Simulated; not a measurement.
¹⁷O NMR of the central transition in SiO2 at a changed volume

Cell: a COD entry (perhaps calculated rather than measured), relaxed with PBE at fixed cell and then changed (volume scaled by 1.03).

```
CELL_PARAMETERS angstrom
7.16020 0.00000 0.00000
0.00000 7.29149 0.00000
0.00000 0.00000 7.37228
ATOMIC_POSITIONS crystal
Si 0.50014 0.49964 0.46047
Si 0.99986 0.50036 0.96047
Si 0.49986 0.99964 0.03953
Si 0.00014 0.00036 0.53953
Si 0.70823 0.75035 0.74955
Si 0.79177 0.24965 0.24955
Si 0.29177 0.25035 0.75045
Si 0.20823 0.74965 0.25045
O 0.57682 0.67010 0.58529
O 0.92318 0.32990 0.08529
O 0.42318 0.17010 0.91471
O 0.07682 0.82990 0.41471
O 0.16572 0.08022 0.67152
O 0.33428 0.91978 0.17152
O 0.83428 0.58022 0.82848
O 0.66572 0.41978 0.32848
O 0.07563 0.66999 0.08679
O 0.42437 0.33001 0.58679
O 0.92437 0.16999 0.41321
O 0.57563 0.83001 0.91321
O 0.66630 0.07890 0.17097
O 0.83370 0.92110 0.67097
O 0.33370 0.57890 0.32903
O 0.16630 0.42110 0.82903
```

Atoms are numbered from 1 in the order listed; like atoms form one site, named after its first atom.

Computed with an electronic-structure code: DFT, PBE, plane waves and PAW (field gradients read without the response of the frozen cores, which leaves them typically 4 to 6 % off), scalar-relativistic, 420 eV cutoff, Γ-centred 3×3×3 k-points, Fermi–Dirac smearing 0.02 eV.

¹⁷O has I = 5/2 and Q = -25.58 mb (Pyykkö 2018); at 28.2 T its Larmor frequency is ν₀ = 162.8 MHz. Only the quadrupole interaction is simulated: positions count from each site's isotropic chemical shift, and J coupling is left out, as are shift anisotropy and dipolar coupling, which fast spinning averages.

Task: What does the ¹⁷O spectrum (fast magic-angle spinning) show for each site?

Result: 

| site | first shell | C_Q (MHz) | η | P_Q (MHz) | δ_QIS (ppm) | breadth (kHz) |
| --- | --- | --- | --- | --- | --- | --- |
| O9 | 2 Si at 1.64 Å, angle 151° | -6.73 | 0.10 | 6.74 | -10.3 | 3.70 |
| O13 | 2 Si at 1.64 Å, angle 151° | -6.73 | 0.12 | 6.75 | -10.3 | 3.72 |
| O21 | 2 Si at 1.64 Å, angle 151° | -6.72 | 0.13 | 6.74 | -10.3 | 3.72 |

δ_QIS = −(ν_Q²/30ν₀²)[I(I+1) − 3/4](1 + η²/3) × 10⁶ ppm with ν_Q = 3|C_Q|/[2I(2I−1)]; it falls as 1/B₀² in ppm, and the breadth as 1/B₀ in kHz.

At O9, O13 and O21 V_zz runs parallel to the line that joins its two neighbours (within 2°) in each case.

Time and hardware: the run behind this (24 atoms in its input) took 32 s of wall time on one thread of Intel Xeon Platinum 8259CL (Skylake/Cascade Lake), with a peak memory of 0.66 GiB. Command: `dft run input.yaml --threads 1 --pin off --max-ram 3072MiB --backend cpu --events-out ev --progress --plain --runs-dir out`. The host was shared, and the program was a development build.
